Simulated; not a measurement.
Trial structure types under relaxation

Theory: DFT PBEsol, scalar-relativistic, plane waves, PAW. All cells share a 420 eV cutoff and Γ-centred k meshes spaced at most 0.3 Å⁻¹ (0.19 for metals, 2π included).

Each formula is placed on the named type at a guessed volume, then cell and atoms relax at zero pressure without lowering the symmetry. Keeping the type says nothing about stability against other structures or lower symmetry. Neighbours of an atom are counted within 25 % of the shortest distance of their pair. The atoms listed around a site end at a clear gap in distance instead, so their number can differ.

(1) Does Mo keep the indium (bct) type (I4/mmm, No. 139)?

(2) Mo on the hcp type (P6_3/mmc, No. 194): does the type hold?

(3) Mo on the black phosphorus type (Cmce, No. 64): does the type hold?

(4) Mo on the lonsdaleite type (P6_3/mmc, No. 194): does the type hold?

Results:

(1) Yes: a = 2.609 Å, c = 4.599 Å. Mo has 4 Mo at 2.61 Å and 8 Mo at 2.95 Å.

(2) Yes: a = 2.730 Å, c = 4.839 Å. Mo has 12 Mo at 2.73–2.89 Å.

(3) No, it ends in Fmmm (No. 69) with a = 3.031 Å, b = 4.342 Å, c = 9.696 Å. Mo is coordinated by 7 Mo at 2.58–2.73 Å and 4 Mo at 3.03–3.14 Å (next Mo at 3.69 Å).

(4) No. It keeps the space group, but the neighbours change from Mo 4 Mo to Mo 10 Mo, with a = 2.735 Å, c = 9.830 Å. Mo is coordinated by 1 Mo at 2.55 Å and 9 Mo at 2.73–2.85 Å.

Run times: 4 timed runs behind this (PBEsol cell relaxation) took 12 s to 4.7 min of wall time each, on one thread (processor not recorded). The program was a development build.
